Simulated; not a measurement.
Cu Kα1 powder pattern (kinematic, no thermal factors).
```json
{"2θ (°)": "19.86", "relative intensity": "7"}
{"2θ (°)": "23.71", "relative intensity": "100"}
{"2θ (°)": "27.47", "relative intensity": "2"}
{"2θ (°)": "28.98", "relative intensity": "3"}
{"2θ (°)": "30.03", "relative intensity": "2"}
{"2θ (°)": "33.13", "relative intensity": "5"}
{"2θ (°)": "37.72", "relative intensity": "3"}
{"2θ (°)": "39.18", "relative intensity": "50"}
{"2θ (°)": "39.24", "relative intensity": "26"}
{"2θ (°)": "44.35", "relative intensity": "2"}
{"2θ (°)": "46.27", "relative intensity": "15"}
{"2θ (°)": "46.36", "relative intensity": "33"}
{"2θ (°)": "46.49", "relative intensity": "1"}
{"2θ (°)": "55.56", "relative intensity": "2"}
{"2θ (°)": "56.53", "relative intensity": "4"}
{"2θ (°)": "56.70", "relative intensity": "9"}
{"2θ (°)": "62.23", "relative intensity": "12"}
{"2θ (°)": "62.31", "relative intensity": "7"}
{"2θ (°)": "62.42", "relative intensity": "2"}
{"2θ (°)": "65.34", "relative intensity": "1"}
{"2θ (°)": "67.27", "relative intensity": "1"}
{"2θ (°)": "70.98", "relative intensity": "7"}
{"2θ (°)": "71.08", "relative intensity": "17"}
{"2θ (°)": "75.95", "relative intensity": "3"}
{"2θ (°)": "76.09", "relative intensity": "3"}
{"2θ (°)": "76.16", "relative intensity": "7"}
{"2θ (°)": "76.26", "relative intensity": "1"}
{"2θ (°)": "78.95", "relative intensity": "1"}
{"2θ (°)": "84.23", "relative intensity": "5"}
{"2θ (°)": "84.37", "relative intensity": "3"}
{"2θ (°)": "84.85", "relative intensity": "2"}
{"2θ (°)": "89.01", "relative intensity": "4"}
{"2θ (°)": "89.15", "relative intensity": "5"}
{"2θ (°)": "89.22", "relative intensity": "5"}
```

The pattern is computed from a structure relaxed with DFT PBE, scalar-relativistic, plane waves, PAW. No spin polarisation. Its elements are Al, In, Sb.

Question: Give the structure.

Answer: AlIn₂Sb₃.
Space group I-4m2 (No. 119). a = 4.588 Å, b = 4.588 Å, c = 19.519 Å, α = 90.00°, β = 90.00°, γ = 90.00°
```
atom  site  symmetry       x       y       z
  Al    2b      -4m2  0.5000  0.5000  0.0000
  In    4e      2mm. 0.5000  0.5000  0.3368
  Sb    4f      2mm. 0.0000  0.5000  0.0757
  Sb    2d      -4m2  0.5000  0.0000  0.2500
```

A pattern alone doesn't exclude other cells with like lines; this is the one computed.

The cell was found from a structure generator's guess, not taken from experiment.

Wall times with 6 atoms in the input, where recorded: PBE cell relaxation, 12 min; PBE single point, 17 min. They ran on one thread of Intel Xeon at 2.5 GHz (Skylake/Cascade Lake). Launch command: `dft run input.yaml --threads 1 --pin off --max-ram 2560MiB --backend cpu --events-out ev --progress --plain --runs-dir out`. The times give a sense of scale, and aren't a controlled comparison. The hosts were shared, so the times are rough. The program was a development build.
